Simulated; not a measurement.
## Gradients around a point defect in Na2S with Cu replacing Na

Defect: Cu replacing Na, neutral cell, 24 atoms; a supercell of Na2S (antifluorite type, Fm-3m) built from a computed structure from the Materials Project (it need not be an observed phase), with the ions relaxed around the defect (PBE).

```cif
data_Na15CuS8
_symmetry_space_group_name_H-M 'F-43m'
_symmetry_Int_Tables_number 216
_cell_length_a 12.9966
_cell_length_b 12.9966
_cell_length_c 12.9966
_cell_angle_alpha 90.000
_cell_angle_beta 90.000
_cell_angle_gamma 90.000
loop_
_atom_site_label
_atom_site_type_symbol
_atom_site_symmetry_multiplicity
_atom_site_Wyckoff_symbol
_atom_site_fract_x
_atom_site_fract_y
_atom_site_fract_z
Cu Cu 4 a 0.5000 0.0000 0.5000
Na2 Na 24 g 0.7500 0.9975 0.7500
Na8 Na 4 b 0.0000 0.5000 0.0000
Na9 Na 4 d 0.7500 0.7500 0.7500
Na10 Na 24 f 0.0000 0.7532 0.0000
Na16 Na 4 c 0.2500 0.2500 0.2500
S17 S 16 e 0.3814 0.1186 0.3814
S20 S 16 e 0.8752 0.8752 0.6248
```

One atom of each set is listed; the run and its k-mesh use a cell of 24 atoms with edges of 9.19, 9.19, 9.19 Å.

Level of theory: DFT, r2SCAN, plane waves and PAW, scalar-relativistic, 500 eV cutoff, Γ-centred 3×3×3 k-points, Fermi–Dirac smearing 0.01 eV.

C_Q = eQV_zz/h, which is 24.18 MHz for Q = 1 b and V_zz = 10²¹ V/m²; η = (V_xx − V_yy)/V_zz.

Moments used: Q(63Cu) = -220.0 mb; Q(33S) = -69.40 mb; Q(23Na) = 104.0 mb.

(1) List the sites by distance from the defect with their parameters.

Results:

(1) The run is not spin-polarised.

| site | atoms alike | distance (Å) | V_zz (10²¹ V/m²) | η | C_Q (MHz) |
| --- | --- | --- | --- | --- | --- |
| Cu | 1 | 0.00 | 0.00 | – | 0 |
| S17 | 4 | 2.67 | 5.25 | 0.00 | -8.80 |
| Na10 | 6 | 3.21 | -0.27 | 0.95 | -0.688 |
| Na2 | 6 | 4.60 | -0.26 | 0.39 | -0.655 |
| S20 | 4 | 5.39 | -0.094 | 0.00 | 0.158 |
| Na9 | 1 | 5.63 | 0.00 | – | 0 |
| Na16 | 1 | 5.63 | 0.00 | – | 0 |
| Na8 | 1 | 6.50 | 0.00 | – | 0 |

In the pure host every site is cubic and has no gradient, so all of these come from the defect and its images.

The impurity has 4 S at 2.67 Å.

The defect repeats with the cell of 24 atoms, so it feels its images. Na2, S20, Na9, Na16 and Na8 lie about as near to a second image as to the first, so V_zz and η there (zeros too) aren't those beside a lone defect. The relaxation keeps the site symmetry -43m of the start, so the impurity can't leave its site; a start off the site could end lower. Where η is near 1 the sign of V_zz means little.

Run time: the run behind this (24 atoms in its input) needed 1.7 min (wall time) on one thread of Arm Neoverse V1. Launch command: `dft run input.yaml --threads 1 --pin off --max-ram 3072MiB --backend cpu --events-out ev --progress --plain --runs-dir out`. The machine was shared, so the time is rough. The program was a development build.
